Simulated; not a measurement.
## Relaxation: KNaS

Launch command:

```bash
dft run input.yaml --threads 2 --pin off --max-ram 3584MiB --backend cpu --events-out ev --progress --plain --runs-dir out
```

The input file (plane waves):

```yaml
crystal:
  lattice:
    - [8.034352, 0.0, 0.0]
    - [0.0, 4.799885, 0.0]
    - [0.0, 0.0, 8.620263]
  atoms:
    - { symbol: S, position: [0.2214, 0.25, 0.3956] }
    - { symbol: S, position: [0.2786, 0.75, 0.8956] }
    - { symbol: S, position: [0.7214, 0.25, 0.1044] }
    - { symbol: S, position: [0.7786, 0.75, 0.6044] }
    - { symbol: Na, position: [0.353, 0.25, 0.0757] }
    - { symbol: Na, position: [0.147, 0.75, 0.5757] }
    - { symbol: Na, position: [0.853, 0.25, 0.4243] }
    - { symbol: Na, position: [0.647, 0.75, 0.9243] }
    - { symbol: K, position: [0.4867, 0.25, 0.6847] }
    - { symbol: K, position: [0.0133, 0.75, 0.1847] }
    - { symbol: K, position: [0.9867, 0.25, 0.8153] }
    - { symbol: K, position: [0.5133, 0.75, 0.3153] }
  symmetry: { tolerance: 0.0003 }
kpoints:
  mp_grid: { grid: [3, 6, 3], shift: [0, 0, 0] }
magnetization:
  spin_polarized: false
scf:
  occupations: { method: fermi_dirac }
  lower_state_search: "off"
hamiltonian:
  pseudopotentials: { kind: paw }
  xc: r2scan
basis:
  ecutwfc: 500
  fft_grid_basis: typed
relax:
  max_steps: 40
  cell: { p_target: 0.0 }
output:
  forces: true
  stress: true
  eigenvalues: true
  bader: true
  populations: true
  elf: true
  write_potential: true
  volumetric_format: npy
  dos:
    e_range: [-12, 8]
    de: 0.05
    projected: { site_lists: { K: [K], Na: [Na], S: [S] } }
  write_density: true
checkpoint:
  read: saved_state
```

Origin of the cell: a known structure type with other elements, at an estimated volume, so it need not be a known compound.

The smearing width isn't typed, so it takes its default of 0.1 eV.

The saved state is a converged single point of the same cell.

Output (shortened):

```
SCF iter   1: F=-15762.903627 eV  HF=-15762.896679 eV  Δρ=6.81e-4  dr2=3.34e-4  dr2_τ=4.52e-4
SCF iter   2: F=-15762.904061 eV  HF=-15762.903659 eV  Δρ=3.60e-4  dr2=9.54e-5  dr2_τ=1.32e-4
SCF iter   3: F=-15762.904200 eV  HF=-15762.904181 eV  Δρ=7.59e-5  dr2=1.30e-5  dr2_τ=5.38e-6
SCF iter   4: F=-15762.904204 eV  HF=-15762.904204 eV  Δρ=2.12e-5  dr2=1.47e-6  dr2_τ=1.91e-7
SCF iter   5: F=-15762.904205 eV  HF=-15762.904205 eV  Δρ=4.64e-6  dr2=3.70e-8  dr2_τ=2.31e-8
relax step   1: F+E_penalty+E_count = -15762.904205 eV  Δ(F+E_penalty+E_count) = +0.000e0 eV  max|allowed force component| = 9.507e-2 eV/Å  Δτ_max = 0.0000 Å  P = -2.387 GPa  Ω = 332.432 Å³ […]
relax step   2: F+E_penalty+E_count = -15763.138699 eV  Δ(F+E_penalty+E_count) = -2.345e-1 eV  max|allowed force component| = 3.799e-2 eV/Å  Δτ_max = 0.0252 Å  P = -1.049 GPa  Ω = 311.898 Å³ […]
relax step   3: F+E_penalty+E_count = -15763.181354 eV  Δ(F+E_penalty+E_count) = -4.265e-2 eV  max|allowed force component| = 2.518e-2 eV/Å  Δτ_max = 0.0203 Å  P = +0.239 GPa  Ω = 297.074 Å³ […]
relax step   4: F+E_penalty+E_count = -15763.182206 eV  Δ(F+E_penalty+E_count) = -8.524e-4 eV  max|allowed force component| = 5.248e-2 eV/Å  Δτ_max = 0.0348 Å  P = -0.027 GPa  Ω = 299.635 Å³ […]
relax step   5: F+E_penalty+E_count = -15763.184710 eV  Δ(F+E_penalty+E_count) = -2.504e-3 eV  max|allowed force component| = 7.559e-3 eV/Å  Δτ_max = 0.0208 Å  P = -0.039 GPa  Ω = 299.677 Å³ […]
relax step   6: F+E_penalty+E_count = -15763.182168 eV  Δ(F+E_penalty+E_count) = +2.542e-3 eV  max|allowed force component| = 7.616e-3 eV/Å  Δτ_max = 0.0000 Å  P = -0.045 GPa  Ω = 299.677 Å³  stress off target by 5.18e-2 GPa […]
relax step   7: F+E_penalty+E_count = -15763.182370 eV  Δ(F+E_penalty+E_count) = -2.020e-4 eV  max|allowed force component| = 2.313e-3 eV/Å  Δτ_max = 0.0031 Å  P = -0.004 GPa  Ω = 299.236 Å³ […]
relax step   8: F+E_penalty+E_count = -15763.182325 eV  Δ(F+E_penalty+E_count) = +4.455e-5 eV  max|allowed force component| = 2.308e-3 eV/Å  Δτ_max = 0.0000 Å  P = -0.004 GPa  Ω = 299.236 Å³  stress off target by 1.01e-2 GPa […]
SCF 8 converged in 3 iterations: F = -15763.182325 eV  dr2 = 1.06e-11
basis re-selected at this cell: Δ(F+E_penalty+E_count) = +4.455e-5 eV, ΔP = -0.000 GPa vs the last step (what re-selecting the basis moved, of the pressure what is left beyond the Pulay corre […]
SCF converged after 3 iterations
Free energy (F): -15763.182325 eV
Harris-Foulkes:  -15763.182325 eV  (|F-HF|=3.82e-11)
Internal energy: -15763.182325 eV  (E = F + TS)
E sigma→0 (E₀):  -15763.182325 eV
Entropy (-TS):   -0.000000 eV (-0.000 meV/atom)
Fermi energy:    4.979970 eV
--- Per-component energies (eV) ---
  E_band       = -1331.044540
  E_kinetic    = 1930.953843
  E_local      = -7928.080149  (includes V_loc(G=0)·N_el)
  E_nonlocal   = 626.683563
  E_hartree    = 2820.175160
  E_xc         = -1055.079597
  E_vxc        = -1350.957934  (∫ρ·V_xc dr)
  E_paw        = -6660.227506  (= ΣΔE_a)
  E_vpaw       = -331.979030  (= ΣTr[D̂ρ^β])
  E_aug_tail   = -0.000009  (compensation charges beyond the density's cutoff)
  E_vtau       = 81.984899  (kinetic-family band-sum trace: ∫τ·v_τ [+ j·A + Jᵃ·Aᵃ] dr)
  E_ewald      = -5496.278755
  E_core_change = -1.328876  (= ΣΔE_core)
  E_smearing   = -0.000000  (= −TS)
  Σ components = -15763.182325   (vs F -15763.182325, Δ=0.00e0)
--- Forces (eV/Å), atoms counted from 1 ---
  atom   1  S      0.000694     0.000000     0.001876
  atom   2  S     -0.000694     0.000000     0.001876
  atom   3  S      0.000694    -0.000000    -0.001876
  atom   4  S     -0.000694    -0.000000    -0.001876
  atom   5  Na    -0.001075    -0.000000     0.000328
  atom   6  Na     0.001075    -0.000000     0.000328
  atom   7  Na    -0.001075     0.000000    -0.000328
  atom   8  Na     0.001075     0.000000    -0.000328
  atom   9  K      0.000283     0.000000     0.002308
  atom  10  K     -0.000283     0.000000     0.002308
  atom  11  K      0.000283    -0.000000    -0.002308
  atom  12  K     -0.000283    -0.000000    -0.002308
  max |Σ_I F_I| component: 2.48e-18 eV/Å
--- Stress (GPa, compression-positive) ---
       -0.004868       0.000000      -0.000000
        0.000000       0.003592       0.000000
       -0.000000       0.000000      -0.010113
  P = ⅓ Tr σ = -0.0038 GPa (-0.038 kbar)
--- Relaxed structure (6 steps of the walk, 6 accepted, 2 SCFs on fresh bases) ---
  F+E_penalty+E_count = -15763.182325 eV   max|allowed force component| = 2.308e-3 eV/Å   (the final SCF, on the basis selected at the relaxed cell)
  cell:  # Å, volume = 299.2360 Å³
    - [7.785512, 0.0, 0.0]
    - [0.0, 4.629123, -1.928e-17]
    - [0.0, -3.464e-17, 8.302864]
  atoms:
    - { symbol: S, position: [0.217986, 0.250000, 0.394957] }
    - { symbol: S, position: [0.282014, 0.750000, 0.894957] }
    - { symbol: S, position: [0.717986, 0.250000, 0.105043] }
    - { symbol: S, position: [0.782014, 0.750000, 0.605043] }
    - { symbol: Na, position: [0.354218, 0.250000, 0.075510] }
    - { symbol: Na, position: [0.145782, 0.750000, 0.575510] }
    - { symbol: Na, position: [0.854218, 0.250000, 0.424490] }
    - { symbol: Na, position: [0.645782, 0.750000, 0.924490] }
    - { symbol: K, position: [0.487680, 0.250000, 0.684141] }
    - { symbol: K, position: [0.012320, 0.750000, 0.184141] }
    - { symbol: K, position: [0.987680, 0.250000, 0.815859] }
    - { symbol: K, position: [0.512320, 0.750000, 0.315859] }
--- Löwdin populations: 12 sites ---
  site symbol       q [e]
     0      S      7.2362
     1      S      7.2362
     2      S      7.2362
     3      S      7.2362
     4     Na      8.3601
     5     Na      8.3601
     6     Na      8.3601
     7     Na      8.3601
     8      K      8.2794
     9      K      8.2794
    10      K      8.2794
    11      K      8.2794
  spilling = 0.005177 (of n_electrons = 96.000000)
--- Bader charges: 12 sites ---
  site symbol  charge [e]  shift [e]
     0      S     -1.6009     0.0003
     1      S     -1.6009     0.0003
     2      S     -1.6009     0.0003
     3      S     -1.6009     0.0003
     4     Na      0.8250     0.0003
     5     Na      0.8250     0.0003
     6     Na      0.8250     0.0003
     7     Na      0.8250     0.0003
     8      K      0.7759     0.0000
     9      K      0.7759     0.0000
    10      K      0.7759     0.0000
    11      K      0.7759     0.0000
  estimated error of the sums over rays = 3.3e-4 e
```

Before:

Space group Pnma (No. 62); the run's cell has a = 8.034 Å, b = 4.800 Å, c = 8.620 Å, α = 90.00°, β = 90.00°, γ = 90.00°. Shortest distances: Na–S 2.92 Å, K–S 3.28 Å, K–Na 3.42 Å.

The relaxed structure.

Space group Pnma (No. 62); the run's cell has a = 7.786 Å, b = 4.629 Å, c = 8.303 Å, α = 90.00°, β = 90.00°, γ = 90.00°. Shortest distances: Na–S 2.81 Å, K–S 3.19 Å, K–Na 3.29 Å, Na–Na 3.48 Å.

| Item | Value |
| --- | --- |
| Free energy lowered by | 23.2 meV/atom |
| Volume change | -9.99 % |
| Final pressure | 0.00 GPa |
| Relaxation steps listed | 8 |

Caveats: the relaxation held the start's symmetry, so the end may be a saddle point.

The run took 210 s of wall time on 2 CPU thread(s) of a shared host, from a saved density.
